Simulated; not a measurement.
Method: DFT PBE, scalar-relativistic, plane waves, PAW. Cutoff 420 eV, Γ-centred meshes of about 0.25 Å⁻¹ or finer for metals and 0.3 Å⁻¹ for insulators (2π included), Gaussian smearing. No spin polarisation.

Temperature and zero-point effects are left out.

Compare these two cells of Y2F, each relaxed at this level.

1.

```
Y F
1.0
     5.66959    0.00000    0.00000
     0.00000    6.46922    0.00000
     0.00000    0.00000    3.64978
Y F
4 2
Direct
  0.76019 0.15750 0.50000
  0.23981 0.84250 0.50000
  0.26019 0.34250 0.00000
  0.73981 0.65750 0.00000
  0.00000 0.50000 0.50000
  0.50000 0.00000 0.00000
```

2.

```
Y F
1.0
     5.67278    0.00000    0.00000
     0.00000    7.49464    0.00000
     0.00000    0.00000    6.34205
Y F
8 4
Direct
  0.25439 0.37101 0.57422
  0.74561 0.37101 0.92578
  0.74561 0.62899 0.42578
  0.25439 0.62899 0.07422
  0.75439 0.12899 0.42578
  0.24561 0.12899 0.07422
  0.75439 0.87101 0.92578
  0.24561 0.87101 0.57422
  0.00000 0.36364 0.25000
  0.00000 0.63636 0.75000
  0.50000 0.13636 0.75000
  0.50000 0.86364 0.25000
```

Problem. Which is lower in energy, and by how much?

Solution. They are level within the accuracy (1 meV/atom apart, with cell 2 the lower in these runs). Cell 1 has the anti-CaCl2 type, space group Pnnm (No. 58), 22.3 Å³/atom and no gap on its mesh; cell 2 has space group Pbcn (No. 60), 22.5 Å³/atom and no gap. In cell 1, around Y lie 3 F at 2.56–2.60 Å and 12 Y at 3.40–3.72 Å; around F lie 6 Y at 2.56–2.60 Å. In cell 2, Y has 2 F at 2.51 Å, 1 F at 2.70 Å and 12 Y at 3.50–3.75 Å; F has 4 Y at 2.51 Å and 2 Y at 2.70 Å. Both come from trial cells of a structure search, whose lowest cell (cuprite type, Pn-3m, 24.9 Å³/atom) lies 137 meV/atom below the lower of the two.

For metals, differences of a few meV/atom aren't resolved. Trial moments fell under 0.15 μB along the way in Pnnm and Pbcn; another start might hold them. Cells relaxed within their symmetry can be saddle points. Some structure types and database cells were kept out of the candidates from the start, so a known form may be missing.

Wall-clock times with 6 to 12 atoms in the input, where recorded: PBE single point (4 runs), 20 to 56 s each; PBE cell relaxation (3 runs), 6.3 s to 3.4 min each. They ran on one thread of Intel Xeon 6975P-C (Granite Rapids). Launch command: `dft run input.yaml --threads 1 --pin off --max-ram 2560MiB --backend cpu --events-out ev --progress --plain --runs-dir out`. Each time covers all that its run computed. The hosts were shared, so the times are rough. The program was a development build.
